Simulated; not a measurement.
A relaxation computed with an electronic-structure code, from input to last step.

```yaml
crystal:
  lattice:
    - [0.0, 3.7353046455, 3.7353046455]
    - [3.7353046455, 0.0, 3.7353046455]
    - [3.7353046455, 3.7353046455, 0.0]
  atoms:
    - { symbol: Sc, position: [0.0, 0.0, 0.0] }
    - { symbol: Cu, position: [0.5, 0.5, 0.5] }
    - { symbol: O, position: [0.24318, 0.24318, 0.75682] }
    - { symbol: O, position: [0.75682, 0.75682, 0.24318] }
    - { symbol: O, position: [0.75682, 0.24318, 0.24318] }
    - { symbol: O, position: [0.24318, 0.75682, 0.75682] }
    - { symbol: O, position: [0.24318, 0.75682, 0.24318] }
    - { symbol: O, position: [0.75682, 0.24318, 0.75682] }
basis:
  ecutwfc: 420
kpoints:
  mp_grid: { grid: [4, 4, 4] }
hamiltonian:
  xc: pbe
scf:
  occupations: { method: gaussian, width: 0.1 }
  lower_state_search: "off"
output:
  forces: true
  stress: true
  eigenvalues: true
relax:
  adjacent_minimum: "off"
  f_tol: 0.04
  max_steps: 70
  cell: { stress_tol: 0.4 }
```

```bash
dft run input.yaml --threads 1 --pin off --max-ram 2560MiB --backend cpu --events-out ev --progress --plain --runs-dir out
```

The calculation used DFT PBE, scalar-relativistic, plane waves, PAW.

Of 8 frames 8 are shown, positions in Å and forces in eV/Å; the SCF threshold varies from step to step. Steps run on the plane waves of an earlier cell, with a Pulay correction in the pressure. The basis is chosen afresh for the last frame, the zero of the energies, and at times for earlier ones too; energy and pressure step there, also at an unchanged geometry. Here that happened at step 6 (-8 meV/atom, 0.9 GPa); the frames before carry an error of that size.

```xyz
8
Lattice="0.0000 3.7353 3.7353 3.7353 0.0000 3.7353 3.7353 3.7353 0.0000" Properties=species:S:1:pos:R:3:forces:R:3 pbc="T T T" step=1 free_energy_over_end_meV_per_atom=374.64 pressure_GPa=19.71
Sc    0.0000    0.0000    0.0000    0.0000    0.0000    0.0000
Cu    3.7353    3.7353    3.7353    0.0000    0.0000    0.0000
O     3.7353    3.7353    1.8167    0.0000    0.0000    5.1216
O     3.7353    3.7353    5.6539    0.0000    0.0000   -5.1216
O     1.8167    3.7353    3.7353    5.1216    0.0000    0.0000
O     5.6539    3.7353    3.7353   -5.1216    0.0000    0.0000
O     3.7353    1.8167    3.7353    0.0000    5.1216    0.0000
O     3.7353    5.6539    3.7353    0.0000   -5.1216    0.0000
8
Lattice="0.0000 3.8057 3.8057 3.8057 0.0000 3.8057 3.8057 3.8057 0.0000" Properties=species:S:1:pos:R:3:forces:R:3 pbc="T T T" step=2 free_energy_over_end_meV_per_atom=133.00 pressure_GPa=6.07
Sc    0.0000    0.0000    0.0000    0.0000    0.0000    0.0000
Cu    3.8057    3.8057    3.8057    0.0000    0.0000    0.0000
O     3.8057    3.8057    1.9167    0.0000    0.0000    2.7286
O     3.8057    3.8057    5.6947    0.0000    0.0000   -2.7286
O     1.9167    3.8057    3.8057    2.7286    0.0000    0.0000
O     5.6947    3.8057    3.8057   -2.7286    0.0000    0.0000
O     3.8057    1.9167    3.8057    0.0000    2.7286    0.0000
O     3.8057    5.6947    3.8057    0.0000   -2.7286    0.0000
8
Lattice="0.0000 3.8082 3.8082 3.8082 0.0000 3.8082 3.8082 3.8082 0.0000" Properties=species:S:1:pos:R:3:forces:R:3 pbc="T T T" step=3 free_energy_over_end_meV_per_atom=14.96 pressure_GPa=3.56
Sc    0.0000    0.0000    0.0000    0.0000    0.0000    0.0000
Cu    3.8082    3.8082    3.8082    0.0000    0.0000    0.0000
O     3.8082    3.8082    2.0117    0.0000    0.0000    0.4691
O     3.8082    3.8082    5.6046    0.0000    0.0000   -0.4691
O     2.0117    3.8082    3.8082    0.4691    0.0000    0.0000
O     5.6046    3.8082    3.8082   -0.4691    0.0000    0.0000
O     3.8082    2.0117    3.8082    0.0000    0.4691    0.0000
O     3.8082    5.6046    3.8082    0.0000   -0.4691    0.0000
8
Lattice="0.0000 3.8411 3.8411 3.8411 0.0000 3.8411 3.8411 3.8411 0.0000" Properties=species:S:1:pos:R:3:forces:R:3 pbc="T T T" step=4 free_energy_over_end_meV_per_atom=8.66 pressure_GPa=0.52
Sc    0.0000    0.0000    0.0000    0.0000    0.0000    0.0000
Cu    3.8411    3.8411    3.8411    0.0000    0.0000    0.0000
O     3.8411    3.8411    2.0458    0.0000    0.0000    0.0653
O     3.8411    3.8411    5.6365    0.0000    0.0000   -0.0653
O     2.0458    3.8411    3.8411    0.0653    0.0000    0.0000
O     5.6365    3.8411    3.8411   -0.0653    0.0000    0.0000
O     3.8411    2.0458    3.8411    0.0000    0.0653    0.0000
O     3.8411    5.6365    3.8411    0.0000   -0.0653    0.0000
8
Lattice="0.0000 3.8469 3.8469 3.8469 0.0000 3.8469 3.8469 3.8469 0.0000" Properties=species:S:1:pos:R:3:forces:R:3 pbc="T T T" step=5 free_energy_over_end_meV_per_atom=8.74 pressure_GPa=0.02
Sc    0.0000    0.0000    0.0000    0.0000    0.0000    0.0000
Cu    3.8469    3.8469    3.8469    0.0000    0.0000    0.0000
O     3.8469    3.8469    2.0516    0.0000    0.0000    0.0052
O     3.8469    3.8469    5.6423    0.0000    0.0000   -0.0052
O     2.0516    3.8469    3.8469    0.0052    0.0000    0.0000
O     5.6423    3.8469    3.8469   -0.0052    0.0000    0.0000
O     3.8469    2.0516    3.8469    0.0000    0.0052    0.0000
O     3.8469    5.6423    3.8469    0.0000   -0.0052    0.0000
8
Lattice="0.0000 3.8469 3.8469 3.8469 0.0000 3.8469 3.8469 3.8469 0.0000" Properties=species:S:1:pos:R:3:forces:R:3 pbc="T T T" step=6 free_energy_over_end_meV_per_atom=0.44 pressure_GPa=0.96
Sc    0.0000    0.0000    0.0000    0.0000    0.0000    0.0000
Cu    3.8469    3.8469    3.8469    0.0000    0.0000    0.0000
O     3.8469    3.8469    2.0516    0.0000    0.0000    0.0011
O     3.8469    3.8469    5.6423    0.0000    0.0000   -0.0011
O     2.0516    3.8469    3.8469    0.0011    0.0000    0.0000
O     5.6423    3.8469    3.8469   -0.0011    0.0000    0.0000
O     3.8469    2.0516    3.8469    0.0000    0.0011    0.0000
O     3.8469    5.6423    3.8469    0.0000   -0.0011    0.0000
8
Lattice="0.0000 3.8580 3.8580 3.8580 0.0000 3.8580 3.8580 3.8580 0.0000" Properties=species:S:1:pos:R:3:forces:R:3 pbc="T T T" step=7 free_energy_over_end_meV_per_atom=0.57 pressure_GPa=0.01
Sc    0.0000    0.0000    0.0000    0.0000    0.0000    0.0000
Cu    3.8580    3.8580    3.8580    0.0000    0.0000    0.0000
O     3.8580    3.8580    2.0578    0.0000    0.0000    0.0191
O     3.8580    3.8580    5.6582    0.0000    0.0000   -0.0191
O     2.0578    3.8580    3.8580    0.0191    0.0000    0.0000
O     5.6582    3.8580    3.8580   -0.0191    0.0000    0.0000
O     3.8580    2.0578    3.8580    0.0000    0.0191    0.0000
O     3.8580    5.6582    3.8580    0.0000   -0.0191    0.0000
8
Lattice="0.0000 3.8580 3.8580 3.8580 0.0000 3.8580 3.8580 3.8580 0.0000" Properties=species:S:1:pos:R:3:forces:R:3 pbc="T T T" step=8 free_energy_over_end_meV_per_atom=0.00 pressure_GPa=0.03
Sc    0.0000    0.0000    0.0000    0.0000    0.0000    0.0000
Cu    3.8580    3.8580    3.8580    0.0000    0.0000    0.0000
O     3.8580    3.8580    2.0578    0.0000    0.0000    0.0190
O     3.8580    3.8580    5.6582    0.0000    0.0000   -0.0190
O     2.0578    3.8580    3.8580    0.0190    0.0000    0.0000
O     5.6582    3.8580    3.8580   -0.0190    0.0000    0.0000
O     3.8580    2.0578    3.8580    0.0000    0.0190    0.0000
O     3.8580    5.6582    3.8580    0.0000   -0.0190    0.0000
```

The start puts this composition into another compound's structure type, which needn't suit it. At the end the space group is Fm-3m (tolerance 0.05 Å).

It took 21 s on 1 thread of Arm Neoverse V2 (shared host), peak memory 0.4 GiB.

The k mesh is coarse. Spin polarisation was left out, and a magnetic state may lie lower.